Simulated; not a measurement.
## Al started on a K site next to Al started on a K site in rocksalt KI, 64 atoms, charge 0

All numbers come from an electronic-structure code (PAW, plane waves, no spin–orbit coupling) at the single k point (¼, ¼, ¼) without its symmetry partners. The atoms were relaxed with PBEsol in a fixed cell; other functionals are single points on those atoms unless said otherwise. The valence top and gap of the host come from its small cell on a dense mesh, with the band extrema sought between the mesh points, lined up by the mean potential, PBEsol gap 3.88 eV, HSE06 gap 5.04 eV, r²SCAN gap 4.68 eV.

Cell: a = 14.000 Å, b = 14.000 Å, c = 14.000 Å, α = 90.00°, β = 90.00°, γ = 90.00°.

Nearest atoms after relaxation, from the placed atom (for vacancies from the middle of the vacant sites): I at 3.35 Å, I at 3.36 Å, I at 3.39 Å, I at 3.39 Å, I at 3.42 Å, I at 3.43 Å.

Chemical potentials μ are those of reference phases of the elements at zero temperature by the same functional (the usual solids, diamond for C, grey Sn, and the molecules H2, N2, O2, F2, Cl2, Br2 and S8).

| functional | E(defect) − E(host) − Σ nμ + q·E_VBM (eV) | monopole (eV) | alignment (eV) | formation energy at E_F = VBM (eV) | moment (μB) | wall time, shared host |
| --- | --- | --- | --- | --- | --- | --- |
| PBEsol | 6.57 | 0.00 | 0.00 | 6.57 | 0 (no spin) | 9.6 s on NVIDIA GB300 (relaxation) |

Q: Estimate the formation energy and moment that HSE06 gives on these atoms.

A: 6.75 eV at E_F = VBM, moment 0 (no spin). r²SCAN gives 7.52 eV.

HSE06 one-electron levels near the gap (the ten most localised at most), from the host's valence top:

| level (eV) | spin | filling | atoms sharing it | element of the atom with most weight |
| --- | --- | --- | --- | --- |
| -0.27 | both | 2.00 | 26.6 | spread |
| -0.26 | both | 2.00 | 23.3 | spread |
| -0.22 | both | 2.00 | 25.8 | spread |
| -0.21 | both | 2.00 | 24.4 | spread |
| -0.20 | both | 2.00 | 31.4 | spread |
| -0.20 | both | 2.00 | 31.9 | spread |
| -0.19 | both | 2.00 | 31.8 | spread |
| 1.38 | both | 2.00 | 9.0 | Al |
| 1.42 | both | 2.00 | 8.8 | Al |
| 5.27 | both | 0.00 | 6.7 | Al |

r²SCAN one-electron levels near the gap (the ten most localised at most), from the host's valence top:

```
level (eV)  spin  filling  atoms sharing it  element of the atom with most weight
     -0.26  both     2.00              25.0                                spread
     -0.26  both     2.00              27.4                                spread
     -0.21  both     2.00              25.9                                spread
     -0.20  both     2.00              24.4                                spread
     -0.19  both     2.00              31.7                                spread
     -0.18  both     2.00              31.7                                spread
      1.35  both     2.00               8.9                                    Al
      1.38  both     2.00               8.7                                    Al
      4.75  both     0.00               6.2                                    Al
      4.92  both     0.00              14.3                                    Al
```

All elements are taken at their own reference at once; growth conditions shift these energies, within the limits that competing phases set.

One k point and a cell of this size can leave errors of several tenths of an eV in such numbers.
